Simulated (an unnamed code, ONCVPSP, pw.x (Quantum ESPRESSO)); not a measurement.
## Equation-of-state test of one ONCV potential (phosphorus)

```json
{"Element": "phosphorus", "Generator": "ONCVPSP 4.0.1.1 (patched build)", "Type": "optimised norm-conserving Vanderbilt (ONCV)", "Functional": "PBE", "Relativity": "scalar-relativistic", "Frozen core": "[Ne]", "Valence charge": "5", "Reference configuration": "3s2 3p3", "Partial waves": "3s: rc 1.60 bohr, ncon 4, nbas 7, qcut 3.4 1/bohr, local; 3p: rc 2.05 bohr, ncon 4, nbas 7, qcut 3.3 1/bohr, 1 projector; d scattering state at 0.08 Ha: rc 1.60 bohr, ncon 4, nbas 8, qcut 5.7 1/bohr, 3 projectors, debl 2.5 Ha", "Local potential": "the s channel", "Core correction": "Teter function, fcfact 1.75, rcfact 1.75"}
```

Atomic tests: cutoffs needed: 34 Ha and 45 Ha (the cutoffs (Ha) at which the residual kinetic energy of the hardest occupied pseudo-wave falls to 1 and 0.1 mHa per electron); ghost test: no bound ghost flagged; GHOST(+) flagged for d at 278.6 eV; largest excitation error: -31 meV (all-electron minus pseudo) for 3s2 3p0, out of 4 test configurations.

Crystal test: diamond P in pw.x 7.5, no spin, 8³ k-points, Fermi–Dirac smearing 0.01 Ry, cutoffs 105/420 Ry. The reference is all-electron LAPW (unnamed code) with the same functional, mesh and smearing; V0 and B0 come from Birch–Murnaghan fits to the pressures at five volumes. Errors are pseudo minus all-electron; Δ is the rms difference of the E(V) curves that follow from these fits, minima aligned, over ±6 % about the mean V0. Mesh and smearing are coarse, so the numbers serve the comparison and aren't converged zero-temperature values; the lattice is a test structure that the element need not adopt.

```
V (Å³/atom)  P all-electron (GPa)  P pseudo (GPa)
     19.902                  1.99            1.31
     20.425                  0.85            0.20
     20.949                 -0.21           -0.84
     21.473                 -1.21           -1.81
     21.996                 -2.14           -2.71
```

All-electron: a0 = 5.504 Å (V0 = 20.84 Å³/atom), B0 = 41.6 GPa.

Pseudopotential: mean pressure error (GPa): -0.62; a0 (Å): 5.476; a0 error (%): -0.51; B0 error (%): -0.0; Δ (meV/atom): 2.9.

Question: At the middle volume, how do free energy and pressure move when the wave cutoff is lowered (ecutrho kept at four times it)?

Answer:

```json
{"cutoff (Ry)": "47", "shift of F (meV/atom)": "+94.5", "shift of P (GPa)": "-0.06"}
{"cutoff (Ry)": "63", "shift of F (meV/atom)": "+72.0", "shift of P (GPa)": "-1.02"}
{"cutoff (Ry)": "84", "shift of F (meV/atom)": "+13.5", "shift of P (GPa)": "-0.66"}
```

The run at the middle volume (29 k-points, 7 iterations) took about 76 s on one core of a shared host (Neoverse-N1, 64 threads, 124 GiB, load 58).
